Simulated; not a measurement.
Theory: DFT PBE, scalar-relativistic, plane waves, PAW. Settings: cutoff 420 eV, Γ-centred meshes spaced at most about 0.3 Å⁻¹, and about 0.25 Å⁻¹ or finer for metals (2π included), Gaussian smearing. No spin polarisation.

These are static total energies at zero pressure.

Compare these two cells of Lu3As2Pb3, each relaxed at this level.

A. Space group Pmmm (No. 47), orthorhombic, a = 4.313 Å, b = 5.441 Å, c = 8.712 Å. Lu on its first site is surrounded by 4 Pb at 3.02 Å, 4 As at 3.37 Å and 4 Lu at 3.47 Å; Lu on its second site is surrounded by 4 As at 3.20 Å and 8 Pb at 3.47–3.53 Å; around Lu on its third site lie 4 As at 2.94 Å, 4 Pb at 3.45 Å and 4 Lu at 3.47 Å; As has 2 Lu at 2.94 Å, 4 Lu at 3.20–3.37 Å and 6 Pb at 3.47–3.60 Å; Pb on a site of symmetry mm2 is surrounded by 2 Lu at 3.02 Å, 2 Pb at 3.11 Å, 4 Lu at 3.45–3.53 Å and 4 As at 3.47 Å; 1 more site not described.

B. Space group R-3m (No. 166), trigonal, a = 6.192 Å, c = 20.569 Å. Lu on a site of symmetry 3m is surrounded by 1 As at 2.66 Å, 1 Lu at 3.34 Å, 6 Pb at 3.52 Å, 3 As at 3.68 Å and 3 Lu at 3.98 Å; around Lu on a site of symmetry -3m lie 6 As at 3.69 Å, 6 Pb at 3.87 Å and 6 Lu at 3.98 Å; As is surrounded by 1 Lu at 2.66 Å, 3 Pb at 3.10 Å and 6 Lu at 3.68–3.69 Å; around Pb lie 4 Pb at 3.10 Å, 2 As at 3.10 Å, 4 Lu at 3.52 Å and 2 Lu at 3.87 Å.

Question: Which form is favoured at zero pressure, and by what margin per atom?

Answer: A is lower, by 0.33 eV/atom. A has space group Pmmm (No. 47), 25.6 Å³/atom and no gap on its mesh; B has space group R-3m (No. 166), 28.5 Å³/atom and no gap. Counting Lu or Pb atoms around As (for each partner element, those within 1.25 times its shortest distance or 1.15 times the sum of covalent radii, where it is the nearest in units of that sum or under 1.3; a plus sign parts groups by distance over the sum of covalent radii), A has As 6 and B has As 1+3. The denser one is the lower, and pressure would at first widen the difference. Both come from invented guesses.

These runs have no spin–orbit coupling, which can matter for Pb. In Pmmm, R-3m an odd number of electrons in the primitive cell allows no gap without spin; a larger cell or a magnetic state could open one. Cells relaxed within their symmetry can be saddle points.
